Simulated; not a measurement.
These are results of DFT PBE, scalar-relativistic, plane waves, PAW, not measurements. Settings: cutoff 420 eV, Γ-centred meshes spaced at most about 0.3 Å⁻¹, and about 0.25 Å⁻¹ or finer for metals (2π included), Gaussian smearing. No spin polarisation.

These are static total energies at zero pressure.

Two relaxed structures of BeAu2S2:

A.

```
CELL_PARAMETERS angstrom
-1.85857 1.85857 7.88513
1.85857 -1.85857 7.88513
1.85857 1.85857 -7.88513
ATOMIC_POSITIONS crystal
Be 0.00000 0.00000 0.00000
S 0.12120 0.12120 0.00000
S 0.87879 0.87879 0.00000
Au 0.39766 0.39766 0.00000
Au 0.60234 0.60234 0.00000
```

B.

```
CELL_PARAMETERS angstrom
4.32063 0.00000 0.00000
0.00000 4.32063 0.00000
0.00000 0.00000 4.90972
ATOMIC_POSITIONS crystal
Be 0.50000 0.50000 0.50000
S 0.00000 0.50000 0.50000
S 0.50000 0.00000 0.50000
Au 0.00000 0.50000 0.00000
Au 0.50000 0.00000 0.00000
```

Question: Which would you expect to be lower, and how large is the difference?

Answer: A is lower, by 121 meV/atom. A has space group I4/mmm (No. 139), 21.8 Å³/atom and no gap on its mesh; B has space group P4/mmm (No. 123), 18.3 Å³/atom and no gap. Counting S atoms around Au and Be (those within 1.25 times the shortest such distance or 1.15 times the sum of covalent radii), A has Be 2, Au 4 and B has Be 4, Au 2. In A, Be has 2 S at 1.91 Å; around S lie 1 Be at 1.91 Å and 4 Au at 2.65 Å; Au is surrounded by 4 S at 2.65 Å. In B, Be is surrounded by 4 S at 2.16 Å; S has 2 Be at 2.16 Å and 2 Au at 2.45 Å; Au has 2 S at 2.45 Å. Both come from invented guesses.

No dispersion correction is applied, so the spacing and binding between layers, chains or molecules are poorly described (I4/mmm), and this can change margins and order among such cells. These runs have no spin–orbit coupling, which can matter for Au. Cells relaxed within their symmetry can be saddle points.
